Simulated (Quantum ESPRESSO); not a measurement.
# CaO (Lime): modes at Γ and the response to a field, part 3 of 4

Which modes does CaO (Lime) have at the zone centre?

Quantum ESPRESSO 7.5; DFT LDA, scalar-relativistic, plane waves, JTH PAW pseudopotentials.

So far. Step 6 (Modes with the sum rule): The rule moves no optical mode by more than 0.1 cm⁻¹. Step 7 (Modes along a direction of q (1 0 0)): The field moves one mode, from 291 to 569 cm⁻¹; the others stay.

### 9. Zone-centre response, volume × 0.94

It starts from a fresh copy of the ground state of step 8.

ph.in reads:

```
phonons
&inputph
   prefix = 'x'
   outdir = './tmp'
   fildyn = 's.dyn'
   tr2_ph = 1.0d-18
   epsil = .true.
/
0.000000000000 0.000000000000 0.000000000000
```

Run with:

```
> OMP_NUM_THREADS=1 mpirun -n 4 ph.x -nk 4 -in ph.in > ph.out
```

Output:

```text
[banners, grids, parts of the stress and lines that vanish by symmetry left out]
[banner, memory and clock lines left out]
Program PHONON v.7.5

     ./tmp/x.save/

     file Ca.upf: wavefunction(s)  4S 3P 0P 3D 0D renormalized
     file O.upf: wavefunction(s)  0S 2P 0P renormalized

     IMPORTANT: XC functional enforced from input :
     Exchange-correlation= PW
                           (   1   4   0   0   0   0   0)
     Any further DFT definition will be discarded
     Please, verify this is what you really want

     G-vector sticks info

     Reading collected, re-writing distributed wavefunctions in ./tmp/

     Number and degeneracy of irreps per q-point
       N         xq(1)         xq(2)         xq(3)   N irreps
       1   0.000000000   0.000000000   0.000000000       2
        3   3

     Calculation of q =    0.0000000   0.0000000   0.0000000

     phonons

     bravais-lattice index     =            2
     lattice parameter (alat)  =       8.7141  a.u.
     unit-cell volume          =     165.4255 (a.u.)^3
     number of atoms/cell      =            2
     number of atomic types    =            2
     kinetic-energy cut-off    =      60.0000  Ry
     charge density cut-off    =     480.0000  Ry
     convergence threshold     =      1.0E-18
     beta                      =       0.7000
     number of iterations used =            4
     Exchange-correlation= PW
                           (   1   4   0   0   0   0   0)

     celldm(1)=    8.71406  celldm(2)=    0.00000  celldm(3)=    0.00000
     celldm(4)=    0.00000  celldm(5)=    0.00000  celldm(6)=    0.00000

     crystal axes: (cart. coord. in units of alat)
               a(1) = ( -0.5000  0.0000  0.5000 )
               a(2) = (  0.0000  0.5000  0.5000 )
               a(3) = ( -0.5000  0.5000  0.0000 )

     reciprocal axes: (cart. coord. in units 2 pi/alat)
               b(1) = ( -1.0000 -1.0000  1.0000 )
               b(2) = (  1.0000  1.0000  1.0000 )
               b(3) = ( -1.0000  1.0000 -1.0000 )

     Atoms inside the unit cell:

     Cartesian axes

     site n.  atom      mass           positions (alat units)
        1  Ca     40.0780   tau(    1) = (    0.00000    0.00000    0.00000  )
        2  O      15.9990   tau(    2) = (   -0.50000    0.50000    0.50000  )

     Computing dynamical matrix for
                    q = (   0.0000000   0.0000000   0.0000000 )

     49 Sym.Ops. (with q -> -q+G )

     G cutoff =  923.2580  (  29603 G-vectors)     FFT grid: ( 45, 45, 45)
     G cutoff =  461.6290  (  10417 G-vectors)  smooth grid: ( 32, 32, 32)
     number of k points=    29
                       cart. coord. in units 2pi/alat
        k(    1) = (   0.0000000   0.0000000   0.0000000), wk =   0.0039062
        k(    2) = (  -0.1250000   0.1250000  -0.1250000), wk =   0.0312500
        k(    3) = (  -0.2500000   0.2500000  -0.2500000), wk =   0.0312500
        [... further k-points left out ...]

     PseudoPot. # 1 for Ca read from file:
     ./pseudo/Ca.upf
     Pseudo is Projector augmented-wave + core cor, Zval = 10.0
     Shape of augmentation charge: SINC**2
     Using radial grid of 1017 points,  6 beta functions with:
                l(1) =   0
                l(2) =   0
                l(3) =   1
                l(4) =   1
                l(5) =   2
                l(6) =   2
     Q(r) pseudized with 0 coefficients

     PseudoPot. # 2 for O  read from file:
     ./pseudo/O.upf
     Pseudo is Projector augmented-wave + core cor, Zval =  6.0
     Shape of augmentation charge: SINC**2
     Using radial grid of  943 points,  4 beta functions with:
                l(1) =   0
                l(2) =   0
                l(3) =   1
                l(4) =   1
     Q(r) pseudized with 0 coefficients

     Mode symmetry, O_h (m-3m)  point group:

     Electric field:
     Dielectric constant
     Born effective charges as d Force / d E

     Atomic displacements:
     There are    2 irreducible representations

     Representation     1      3 modes -  To be done

     Representation     2      3 modes -  To be done

     Alpha used in Ewald sum =   2.8000

     Electric Fields Calculation

      iter #   1   av.it.:   5.8
      thresh= 1.000E-02 alpha_mix =  0.700 |ddv_scf|^2 =  1.118E-08

      iter #   2   av.it.:  11.9
      thresh= 1.057E-05 alpha_mix =  0.700 |ddv_scf|^2 =  8.202E-10

      iter #   3   av.it.:  11.7
      thresh= 2.864E-06 alpha_mix =  0.700 |ddv_scf|^2 =  2.221E-11

      iter #   4   av.it.:  11.5
      thresh= 4.713E-07 alpha_mix =  0.700 |ddv_scf|^2 =  5.844E-13

      iter #   5   av.it.:  11.3
      thresh= 7.645E-08 alpha_mix =  0.700 |ddv_scf|^2 =  9.674E-15

      iter #   6   av.it.:  11.3
      thresh= 9.836E-09 alpha_mix =  0.700 |ddv_scf|^2 =  3.076E-17

      iter #   7   av.it.:  11.4
      thresh= 5.546E-10 alpha_mix =  0.700 |ddv_scf|^2 =  1.387E-18

      iter #   8   av.it.:  11.7
      thresh= 1.178E-10 alpha_mix =  0.700 |ddv_scf|^2 =  1.270E-21

     End of electric fields calculation

          Dielectric constant in cartesian axis

          (       3.929799533       0.000000000       0.000000000 )
          (       0.000000000       3.929799533      -0.000000000 )
          (       0.000000000      -0.000000000       3.929799533 )

          Effective charges (d Force / dE) in cartesian axis without acoustic sum rule applied (asr)

           atom    1  Ca    Mean Z*:        2.40368
      Ex  (        2.40368       -0.00000       -0.00000 )
      Ey  (       -0.00000        2.40368        0.00000 )
      Ez  (       -0.00000        0.00000        2.40368 )
           atom    2  O     Mean Z*:       -2.39901
      Ex  (       -2.39901       -0.00000       -0.00000 )
      Ey  (       -0.00000       -2.39901        0.00000 )
      Ez  (       -0.00000        0.00000       -2.39901 )

          Effective charges Sum: Mean:        0.00468
              0.00468       -0.00000       -0.00000
             -0.00000        0.00468        0.00000
             -0.00000        0.00000        0.00468

          Effective charges (d Force / dE) in cartesian axis with asr applied:
           atom    1  Ca    Mean Z*:        2.40135
      E*x (        2.40135        0.00000        0.00000 )
      E*y (        0.00000        2.40135       -0.00000 )
      E*z (        0.00000       -0.00000        2.40135 )
           atom    2  O     Mean Z*:       -2.40135
      E*x (       -2.40135       -0.00000       -0.00000 )
      E*y (       -0.00000       -2.40135        0.00000 )
      E*z (       -0.00000        0.00000       -2.40135 )

     Representation #   1 modes #   1   2   3

     Self-consistent Calculation

      iter #   1   av.it.:   6.5
      thresh= 1.000E-02 alpha_mix =  0.700 |ddv_scf|^2 =  5.480E-07

      iter #   2   av.it.:  11.6
      thresh= 7.403E-05 alpha_mix =  0.700 |ddv_scf|^2 =  7.158E-09

      iter #   3   av.it.:  11.9
      thresh= 8.461E-06 alpha_mix =  0.700 |ddv_scf|^2 =  2.406E-10

      iter #   4   av.it.:  11.8
      thresh= 1.551E-06 alpha_mix =  0.700 |ddv_scf|^2 =  4.610E-13

      iter #   5   av.it.:  11.9
      thresh= 6.790E-08 alpha_mix =  0.700 |ddv_scf|^2 =  1.269E-15

      iter #   6   av.it.:  11.5
      thresh= 3.563E-09 alpha_mix =  0.700 |ddv_scf|^2 =  4.715E-17

      iter #   7   av.it.:  12.0
      thresh= 6.866E-10 alpha_mix =  0.700 |ddv_scf|^2 =  7.753E-20

     End of self-consistent calculation

     Convergence has been achieved

     Representation #   2 modes #   4   5   6

     Self-consistent Calculation

      iter #   1   av.it.:   7.2
      thresh= 1.000E-02 alpha_mix =  0.700 |ddv_scf|^2 =  1.100E-06

      iter #   2   av.it.:  12.0
      thresh= 1.049E-04 alpha_mix =  0.700 |ddv_scf|^2 =  1.022E-07

      iter #   3   av.it.:  11.7
      thresh= 3.197E-05 alpha_mix =  0.700 |ddv_scf|^2 =  2.121E-10

      iter #   4   av.it.:  11.3
      thresh= 1.456E-06 alpha_mix =  0.700 |ddv_scf|^2 =  3.273E-12

      iter #   5   av.it.:  11.5
      thresh= 1.809E-07 alpha_mix =  0.700 |ddv_scf|^2 =  1.522E-14

      iter #   6   av.it.:  11.9
      thresh= 1.234E-08 alpha_mix =  0.700 |ddv_scf|^2 =  4.608E-17

      iter #   7   av.it.:  11.7
      thresh= 6.788E-10 alpha_mix =  0.700 |ddv_scf|^2 =  5.357E-18

      iter #   8   av.it.:  11.8
      thresh= 2.315E-10 alpha_mix =  0.700 |ddv_scf|^2 =  1.388E-20

     End of self-consistent calculation

     Convergence has been achieved

     Number of q in the star =    1
     List of q in the star:
          1   0.000000000   0.000000000   0.000000000

          Dielectric constant in cartesian axis

          (       3.929799533       0.000000000       0.000000000 )
          (       0.000000000       3.929799533      -0.000000000 )
          (       0.000000000      -0.000000000       3.929799533 )

          Effective charges (d Force / dE) in cartesian axis without acoustic sum rule applied (asr)

           atom    1  Ca    Mean Z*:        2.40368
      Ex  (        2.40368       -0.00000       -0.00000 )
      Ey  (       -0.00000        2.40368        0.00000 )
      Ez  (       -0.00000        0.00000        2.40368 )
           atom    2  O     Mean Z*:       -2.39901
      Ex  (       -2.39901       -0.00000       -0.00000 )
      Ey  (       -0.00000       -2.39901        0.00000 )
      Ez  (       -0.00000        0.00000       -2.39901 )

          Effective charges Sum: Mean:        0.00468
              0.00468       -0.00000       -0.00000
             -0.00000        0.00468        0.00000
             -0.00000        0.00000        0.00468

          Effective charges (d Force / dE) in cartesian axis with asr applied:
           atom    1  Ca    Mean Z*:        2.40135
      E*x (        2.40135        0.00000        0.00000 )
      E*y (        0.00000        2.40135       -0.00000 )
      E*z (        0.00000       -0.00000        2.40135 )
           atom    2  O     Mean Z*:       -2.40135
      E*x (       -2.40135       -0.00000       -0.00000 )
      E*y (       -0.00000       -2.40135        0.00000 )
      E*z (       -0.00000        0.00000       -2.40135 )

     Diagonalizing the dynamical matrix

     q = (    0.000000000   0.000000000   0.000000000 )

 **************************************************************************
     freq (    1) =      -0.059787 [THz] =      -1.994270 [cm-1]
     freq (    2) =      -0.059787 [THz] =      -1.994270 [cm-1]
     freq (    3) =      -0.059787 [THz] =      -1.994270 [cm-1]
     freq (    4) =      10.067350 [THz] =     335.810661 [cm-1]
     freq (    5) =      10.067350 [THz] =     335.810661 [cm-1]
     freq (    6) =      10.067350 [THz] =     335.810661 [cm-1]
 **************************************************************************

     Mode symmetry, O_h (m-3m)  point group:

     freq (   1-   3) =         -2.0  [cm-1]   --> T_1u G_15  G_4- I
     freq (   4-   6) =        335.8  [cm-1]   --> T_1u G_15  G_4- I
```

Wall time 49 s (4 MPI ranks of Arm Neoverse V1, shared host).

Numbers from this step:

```yaml
miss_of_the_charge_sum_rule: 0.004670 e
largest_acoustic_frequency_at_the_zone_centre_before_the_sum_rule: -1.99 cm⁻¹
highest_optical_zone_centre_mode_no_lo_to_term: 335.8 cm⁻¹
lowest_optical_zone_centre_mode: 335.8 cm⁻¹
mean_high_frequency_dielectric_constant: 3.930
largest_born_charge_in_size_third_of_the_trace: 2.404 e
```

Born charge (rows field, columns displacement), before the sum rule (e), principal values of the symmetric part by kind of site:

```csv
atom,atoms with these values,low,middle,high,mean
Ca1,1,2.40,2.40,2.40,2.40
O2,1,-2.40,-2.40,-2.40,-2.40
```

In full for Ca1:

```
2.40 0.00 0.00
0.00 2.40 0.00
0.00 0.00 2.40
```

High-frequency dielectric tensor:

```
3.93 0.00 0.00
0.00 3.93 0.00
0.00 0.00 3.93
```

The highest optical mode without the LO-TO term lies at 335.8 cm⁻¹.

### 10. Self-consistent run for the response, volume × 0.97

scf.in reads:

```
&control
   calculation = 'scf'
   prefix = 'x'
   outdir = './tmp'
   pseudo_dir = './pseudo'
   tprnfor = .true.
   tstress = .true.
/
&system
   ibrav = 2
   celldm(1) = 8.80579874
   nat = 2
   ntyp = 2
   ecutwfc = 60.0
   ecutrho = 480.0
   occupations = 'fixed'
   nbnd = 10
/
&electrons
   conv_thr = 1.0d-12
   mixing_beta = 0.7
   electron_maxstep = 100
/
ATOMIC_SPECIES
 Ca     40.0780  Ca.upf
 O      15.9990  O.upf
ATOMIC_POSITIONS crystal
 Ca     0.000000000   0.000000000   0.000000000
 O      0.500000000   0.500000000   0.500000000
K_POINTS automatic
 8 8 8 0 0 0
```

Run with:

```
> OMP_NUM_THREADS=1 mpirun -n 4 pw.x -nk 4 -in scf.in > scf.out
```

Output:

```text
[banners, grids, parts of the stress and lines that vanish by symmetry left out]
[banner, memory and clock lines left out]
Program PWSCF v.7.5

[...]
kinetic-energy cutoff     =      60.0000  Ry
     charge density cutoff     =     480.0000  Ry
     scf convergence threshold =      1.0E-12
[...]
Exchange-correlation= SLA PW NOGX NOGC
                           (   1   4   0   0   0   0   0)
[...]
48 Sym. Ops., with inversion, found
[...]
number of k points=    29
[...]
End of self-consistent calculation
[...]
highest occupied, lowest unoccupied level (ev):     8.3992   11.8157
!    total energy              =    -171.24060828 Ry
[...]
convergence has been achieved in  24 iterations
[...]
atom    1 type  1   force =     0.00000000    0.00000000    0.00000000
     atom    2 type  2   force =    -0.00000000   -0.00000000    0.00000000
     Total force =     0.000000     Total SCF correction =     0.000000
[...]
total   stress  (Ry/bohr**3)                   (kbar)     P=       38.39
[...]
XML data file, charge density, pseudopotentials, collected wavefunctions
```

It took 6.2 s on 4 MPI ranks.

Numbers from this step:

- volume per atom: 12.65 Å³
- pressure: 3.839 GPa
- gap on the k-mesh: 3.416 eV

### 11. Linear response at Γ, volume × 0.97

It starts from a fresh copy of the ground state of step 10.

ph.in is that of step 9.

Run with:

```
> OMP_NUM_THREADS=1 mpirun -n 4 ph.x -nk 4 -in ph.in > ph.out
```

Output:

```text
[banners, grids, parts of the stress and lines that vanish by symmetry left out]
[banner, memory and clock lines left out]
Program PHONON v.7.5

[...]
Exchange-correlation= PW
                           (   1   4   0   0   0   0   0)
[...]
kinetic-energy cut-off    =      60.0000  Ry
     charge density cut-off    =     480.0000  Ry
     convergence threshold     =      1.0E-18
[...]
Exchange-correlation= PW
                           (   1   4   0   0   0   0   0)
[...]
q = (   0.0000000   0.0000000   0.0000000 )
     49 Sym.Ops. (with q -> -q+G )
     G cutoff =  942.7988  (  30395 G-vectors)     FFT grid: ( 45, 45, 45)
     G cutoff =  471.3994  (  10777 G-vectors)  smooth grid: ( 32, 32, 32)
     number of k points=    29
[...]
Mode symmetry, O_h (m-3m)  point group:
[...]
Dielectric constant
[...]
End of electric fields calculation
          Dielectric constant in cartesian axis
[...]
Ey  (       -0.00000        2.38775        0.00000 )
      Ez  (       -0.00000        0.00000        2.38775 )
           atom    2  O     Mean Z*:       -2.38302
      Ex  (       -2.38302       -0.00000        0.00000 )
      Ey  (       -0.00000       -2.38302        0.00000 )
      Ez  (        0.00000        0.00000       -2.38302 )
          Effective charges Sum: Mean:        0.00474
[...]
Effective charges (d Force / dE) in cartesian axis with asr applied:
           atom    1  Ca    Mean Z*:        2.38538
[...]
atom    2  O     Mean Z*:       -2.38538
[...]
q = (    0.000000000   0.000000000   0.000000000 )
[...]
freq (    1) =      -0.043066 [THz] =      -1.436522 [cm-1]
     freq (    2) =      -0.043066 [THz] =      -1.436522 [cm-1]
     freq (    3) =      -0.043066 [THz] =      -1.436522 [cm-1]
     freq (    4) =       9.380914 [THz] =     312.913593 [cm-1]
     freq (    5) =       9.380914 [THz] =     312.913593 [cm-1]
     freq (    6) =       9.380914 [THz] =     312.913593 [cm-1]
[...]
Mode symmetry, O_h (m-3m)  point group:
     freq (   1-   3) =         -1.4  [cm-1]   --> T_1u G_15  G_4- I
     freq (   4-   6) =        312.9  [cm-1]   --> T_1u G_15  G_4- I
```

Wall time 49 s (4 MPI ranks).

Read from the output:

- miss of the charge sum rule: 0.004730 e
- largest acoustic frequency at the zone centre before the sum rule: -1.44 cm⁻¹
- highest optical zone-centre mode (no LO-TO term): 312.9 cm⁻¹
- lowest optical zone-centre mode: 312.9 cm⁻¹
- mean high-frequency dielectric constant: 3.901
- largest Born charge in size (third of the trace): 2.388 e

Born charge (rows field, columns displacement), before the sum rule (e), principal values of the symmetric part by kind of site:

```csv
atom,atoms with these values,low,middle,high,mean
Ca1,1,2.39,2.39,2.39,2.39
O2,1,-2.38,-2.38,-2.38,-2.38
```

In full for O2:

```
-2.38  0.00  0.00
 0.00 -2.38  0.00
 0.00  0.00 -2.38
```

The highest optical mode without the LO-TO term lies at 312.9 cm⁻¹, -22.9 from the run before.

### 12. Ground state, volume × 1.03

Edit scf.in of step 10 so:

```diff
@@ -10,3 +10,3 @@
    ibrav = 2
-   celldm(1) = 8.80579874
+   celldm(1) = 8.9837416
    nat = 2
```

Run with:

```
> OMP_NUM_THREADS=1 mpirun -n 4 pw.x -nk 4 -in scf.in > scf.out
```

Output:

```text
[banners, grids, parts of the stress and lines that vanish by symmetry left out]
[banner, memory and clock lines left out]
Program PWSCF v.7.5

[...]
kinetic-energy cutoff     =      60.0000  Ry
     charge density cutoff     =     480.0000  Ry
     scf convergence threshold =      1.0E-12
[...]
Exchange-correlation= SLA PW NOGX NOGC
                           (   1   4   0   0   0   0   0)
[...]
48 Sym. Ops., with inversion, found
[...]
number of k points=    29
[...]
End of self-consistent calculation
[...]
highest occupied, lowest unoccupied level (ev):     7.6873   11.1498
!    total energy              =    -171.24070721 Ry
[...]
convergence has been achieved in  29 iterations
[...]
atom    1 type  1   force =     0.00000000    0.00000000   -0.00000000
     atom    2 type  2   force =    -0.00000000   -0.00000000    0.00000000
     Total force =     0.000000     Total SCF correction =     0.000000
[...]
total   stress  (Ry/bohr**3)                   (kbar)     P=      -39.09
[...]
XML data file, charge density, pseudopotentials, collected wavefunctions
```

It took 7.7 s on 4 MPI ranks; 30 s of CPU time.

Numbers from this step:

| Quantity | Value |
| --- | --- |
| volume per atom | 13.43 Å³ |
| pressure | -3.909 GPa |
| gap on the k-mesh | 3.463 eV |

### 13. Zone-centre response, volume × 1.03

It starts from a fresh copy of the ground state of step 12.

ph.in is that of step 11.

Run with:

```
> OMP_NUM_THREADS=1 mpirun -n 4 ph.x -nk 4 -in ph.in > ph.out
```

Output:

```text
[banners, grids, parts of the stress and lines that vanish by symmetry left out]
[banner, memory and clock lines left out]
Program PHONON v.7.5

[...]
Exchange-correlation= PW
                           (   1   4   0   0   0   0   0)
[...]
kinetic-energy cut-off    =      60.0000  Ry
     charge density cut-off    =     480.0000  Ry
     convergence threshold     =      1.0E-18
[...]
Exchange-correlation= PW
                           (   1   4   0   0   0   0   0)
[...]
q = (   0.0000000   0.0000000   0.0000000 )
     49 Sym.Ops. (with q -> -q+G )
     G cutoff =  981.2869  (  32311 G-vectors)     FFT grid: ( 45, 45, 45)
     G cutoff =  490.6435  (  11311 G-vectors)  smooth grid: ( 32, 32, 32)
     number of k points=    29
[...]
Mode symmetry, O_h (m-3m)  point group:
[...]
Dielectric constant
[...]
End of electric fields calculation
          Dielectric constant in cartesian axis
[...]
Ey  (        0.00000        2.36240       -0.00000 )
      Ez  (        0.00000        0.00000        2.36240 )
           atom    2  O     Mean Z*:       -2.35755
      Ex  (       -2.35755        0.00000        0.00000 )
      Ey  (        0.00000       -2.35755       -0.00000 )
      Ez  (        0.00000       -0.00000       -2.35755 )
          Effective charges Sum: Mean:        0.00485
[...]
Effective charges (d Force / dE) in cartesian axis with asr applied:
           atom    1  Ca    Mean Z*:        2.35997
[...]
atom    2  O     Mean Z*:       -2.35997
[...]
q = (    0.000000000   0.000000000   0.000000000 )
[...]
freq (    1) =      -0.008140 [THz] =      -0.271516 [cm-1]
     freq (    2) =      -0.008140 [THz] =      -0.271516 [cm-1]
     freq (    3) =      -0.008140 [THz] =      -0.271516 [cm-1]
     freq (    4) =       8.058579 [THz] =     268.805250 [cm-1]
     freq (    5) =       8.058579 [THz] =     268.805250 [cm-1]
     freq (    6) =       8.058579 [THz] =     268.805250 [cm-1]
[...]
Mode symmetry, O_h (m-3m)  point group:
     freq (   1-   3) =         -0.3  [cm-1]   --> T_1u G_15  G_4- I
     freq (   4-   6) =        268.8  [cm-1]   --> T_1u G_15  G_4- I
```

Wall time 50 s (4 MPI ranks); 3.3 min of CPU time.

This step gave:

| Item | Value |
| --- | --- |
| miss of the charge sum rule | 0.004850 e |
| largest acoustic frequency at the zone centre before the sum rule | -0.27 cm⁻¹ |
| highest optical zone-centre mode (no LO-TO term) | 268.8 cm⁻¹ |
| lowest optical zone-centre mode | 268.8 cm⁻¹ |
| mean high-frequency dielectric constant | 3.858 |
| largest Born charge in size (third of the trace) | 2.362 e |

Born charge (rows field, columns displacement), before the sum rule (e), principal values of the symmetric part by kind of site:

```csv
atom,atoms with these values,low,middle,high,mean
Ca1,1,2.36,2.36,2.36,2.36
O2,1,-2.36,-2.36,-2.36,-2.36
```

In full for O2:

```
-2.36  0.00  0.00
 0.00 -2.36  0.00
 0.00  0.00 -2.36
```

The highest optical mode without the LO-TO term lies at 268.8 cm⁻¹, -44.1 from the run before.

(Part 3 of 4 ends here.)

[Host names and launcher messages were left out of these logs when they were recorded.]

[Logs are printed without paths, hosts, clocks, repeated set-up lines and the standing remarks that a program may print on its own settings, such as how far it seeks lower states.]

[Hosts, paths, dates, database ids (printed as entryN), source tags and the programs' standing remarks are cut or masked in the printed files.]
